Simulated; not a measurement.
## S started in the widest void in wurtzite CdS, 97 atoms, charge −2

All numbers come from an electronic-structure code (PAW, plane waves, no spin–orbit coupling) at the single k point (¼, ¼, ¼) without its symmetry partners. The atoms were relaxed with PBEsol in a fixed cell; other functionals are single points on those atoms unless said otherwise. The valence top and gap of the host come from its small cell on a dense mesh, with the band extrema sought between the mesh points, lined up by the mean potential, PBEsol gap 1.09 eV, HSE06 gap 2.26 eV. The charge correction uses an assumed dielectric constant of 9.0.

Relaxed structure:

```
Cd S
1.0
    12.37050    0.00000    0.00000
     0.00000   14.28423    0.00000
     0.00000    0.00000   13.42126
Cd S
48 49
Direct
  0.16705 0.08187 0.25347
  0.16698 0.06846 0.75259
  0.99659 0.33533 0.25266
  0.01870 0.32195 0.76177
  0.50170 0.08410 0.25288
  0.49898 0.09268 0.74941
  0.33754 0.33534 0.25257
  0.31526 0.32205 0.76190
  0.16705 0.58593 0.25021
  0.16692 0.58304 0.74467
  0.00040 0.83144 0.25048
  0.99371 0.82768 0.74739
  0.83230 0.08409 0.25288
  0.83502 0.09270 0.74939
  0.66710 0.33379 0.24483
  0.66689 0.34631 0.73676
  0.49993 0.58403 0.24296
  0.51635 0.57658 0.73324
  0.33361 0.83135 0.25050
  0.34048 0.82756 0.74725
  0.83412 0.58398 0.24287
  0.81775 0.57675 0.73313
  0.66703 0.82979 0.24989
  0.66702 0.85957 0.76014
  0.99962 0.17040 0.50056
  0.00177 0.16389 0.00562
  0.33429 0.17028 0.50070
  0.33206 0.16390 0.00553
  0.16717 0.41383 0.49689
  0.16685 0.42054 0.00800
  0.00008 0.66659 0.49767
  0.99725 0.66441 0.99274
  0.66695 0.16656 0.49890
  0.66694 0.16956 0.99695
  0.50971 0.42208 0.50926
  0.50102 0.41706 0.99144
  0.33363 0.66662 0.49779
  0.33671 0.66443 0.99265
  0.16695 0.91768 0.50131
  0.16701 0.91190 0.00013
  0.82438 0.42216 0.50953
  0.83284 0.41707 0.99131
  0.66690 0.65973 0.50911
  0.66698 0.66767 0.98887
  0.50333 0.91435 0.50014
  0.49747 0.91984 0.00396
  0.83066 0.91440 0.50021
  0.83643 0.91981 0.00387
  0.00064 0.16653 0.19316
  0.00917 0.16051 0.68867
  0.33345 0.16654 0.19309
  0.32481 0.16057 0.68881
  0.16707 0.41724 0.19495
  0.16694 0.41659 0.68540
  0.00204 0.66755 0.18132
  0.99529 0.66216 0.68588
  0.66703 0.16519 0.18511
  0.66700 0.17158 0.68730
  0.50055 0.41679 0.18090
  0.47550 0.40061 0.70025
  0.33207 0.66750 0.18125
  0.33873 0.66192 0.68599
  0.16706 0.91601 0.18855
  0.16711 0.90475 0.68881
  0.83368 0.41674 0.18082
  0.85835 0.40069 0.70063
  0.66703 0.66675 0.17881
  0.66697 0.69928 0.70109
  0.49995 0.91702 0.19157
  0.49600 0.92627 0.68795
  0.83410 0.91704 0.19150
  0.83811 0.92624 0.68802
  0.16692 0.08469 0.44090
  0.16687 0.07955 0.94100
  0.99453 0.33646 0.44012
  0.00531 0.33063 0.94813
  0.49921 0.08208 0.44025
  0.49901 0.08531 0.93838
  0.33953 0.33625 0.44004
  0.32843 0.33070 0.94824
  0.16688 0.58282 0.43761
  0.16692 0.58288 0.93444
  0.00074 0.83483 0.43829
  0.99846 0.83325 0.93653
  0.83466 0.08211 0.44025
  0.83479 0.08530 0.93837
  0.66705 0.32786 0.42974
  0.66687 0.33358 0.93061
  0.49467 0.58678 0.42753
  0.50175 0.58256 0.92758
  0.33308 0.83483 0.43830
  0.33545 0.83327 0.93643
  0.83897 0.58676 0.42742
  0.83214 0.58260 0.92754
  0.66698 0.82830 0.43808
  0.66690 0.84073 0.94666
  0.66701 0.50427 0.60602
```

Chemical potentials μ are those of reference phases of the elements at zero temperature by the same functional (the usual solids, diamond for C, grey Sn, and the molecules H2, N2, O2, F2, Cl2, Br2 and S8).

```tsv
functional	E(defect) − E(host) − Σ nμ + q·E_VBM (eV)	monopole (eV)	alignment (eV)	formation energy at E_F = VBM (eV)	moment (μB)	wall time, shared host
PBEsol	4.60	0.68	-0.18	5.10	0 (no spin)	8.4 s on NVIDIA GB200 (relaxation)
HSE06	6.33	0.68	-0.15	6.86	0 (no spin)	96 s on NVIDIA GB200
```

HSE06 one-electron levels near the gap (the ten most localised at most), from the host's valence top, not corrected for the charge's images:

```
level (eV)  spin  filling  atoms sharing it  element of the atom with most weight
     -0.29  both     2.00              38.2                                spread
     -0.14  both     2.00              50.0                                spread
     -0.06  both     2.00              42.4                                spread
      0.74  both     2.00               6.7                                     S
      0.85  both     2.00               6.2                                     S
      0.96  both     2.00               6.4                                     S
```

All elements are taken at their own reference at once; growth conditions shift these energies, within the limits that competing phases set.

One k point and a cell of this size can leave errors of several tenths of an eV in such numbers.
